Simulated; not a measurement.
Theory: DFT PBE, scalar-relativistic, plane waves, PAW. All cells share a 420 eV cutoff and Γ-centred k meshes spaced about 0.3 Å⁻¹ or finer (0.25 for metals, 2π included). No spin polarisation.

These are static total energies at zero pressure.

Two forms of ZnSn2N3 were relaxed alike.

A. Space group R3m (No. 160), trigonal, a = 3.349 Å, c = 24.766 Å. Around Zn lie 1 N at 1.96 Å and 3 N at 2.21 Å; around Sn on its first site lie 3 N at 2.16 Å and 3 N at 2.46 Å; Sn on its second site has 6 N at 2.36–2.37 Å; N on its first site is surrounded by 6 Sn at 2.36–2.46 Å; N on its second site has 1 Zn at 1.96 Å and 3 Sn at 2.16 Å; 1 more site not described.

B. Space group Imm2 (No. 44), orthorhombic, a = 3.545 Å, b = 10.428 Å, c = 4.896 Å. Zn has 4 N at 2.10–2.12 Å; around Sn lie 4 N at 2.12–2.17 Å; N on a site of symmetry m is surrounded by 1 Zn at 2.12 Å and 3 Sn at 2.16–2.17 Å; N on a site of symmetry mm2 is surrounded by 2 Zn at 2.10 Å and 2 Sn at 2.12 Å.

**Question.** Which is lower in energy, and by how much?

**Answer.** B is lower, by 131 meV/atom. A has space group R3m (No. 160), 13.4 Å³/atom and no gap on its mesh; B has Zn and Sn ordered on zinc blende sites, space group Imm2 (No. 44), 15.1 Å³/atom and no gap. Counting N atoms around Sn and Zn (those within 1.25 times the shortest such distance or 1.15 times the sum of covalent radii; a plus sign parts nearer from farther groups; a slash parts the counts of unlike sites), A has Zn 1+3, Sn 3+3/6 and B has Zn 4, Sn 4. The lower one is the more open, so pressure narrows the difference. Even the lower one lies +0.24 eV/atom against the reference forms of the elements (uncorrected), so neither is stable at this level. Both come from trial cells of a structure search.

In R3m, Imm2 an odd number of electrons in the primitive cell allows no gap without spin; a larger cell or a magnetic state could open one. With atoms moved at random, B came back. A had no clear such test and can be a saddle point.

The preference for B, by 131 meV/atom, fits the covalent character of Zn–N and Sn–N bonding. On zinc blende sites every atom can form four directed sp³-type bonds of similar length, whereas A gains density by surrounding part of the tin and nitrogen with six neighbours at longer, individually weaker contacts. The closer packing evidently does not repay that loss at zero pressure.

Neither arrangement removes the electron-count problem. With Zn(II) and nitride ions, tin must average +3.5, so the tetrahedral network of B holds one electron per formula unit more than its bonding states can take. That electron probably enters Sn 5s–N 2p antibonding states, which would weaken the framework. Together with the very strong triple bond of N₂, this helps explain why even B lies above the elements. Disproportionation into Sn(II) and Sn(IV), with lone-pair distortion around the former, would be a natural way to accommodate the extra charge, so the ordering of these two cells does not establish the preferred structure at this composition.

Wall-clock times, where recorded: PBE cell relaxation (2 runs, 6 atoms), 98 s to 2.5 min each on one thread; PBE phonon run, 5.6 min on 3 threads. They ran on AMD EPYC 9R45 (Zen 5). Launch command of the longest: `dft run input.yaml --threads 3 --pin off --max-ram 7680MiB --backend cpu --events-out ev --progress --plain --runs-dir out`. The times give a sense of scale, and aren't a controlled comparison. The hosts were shared, so the times are rough. The program was a development build.
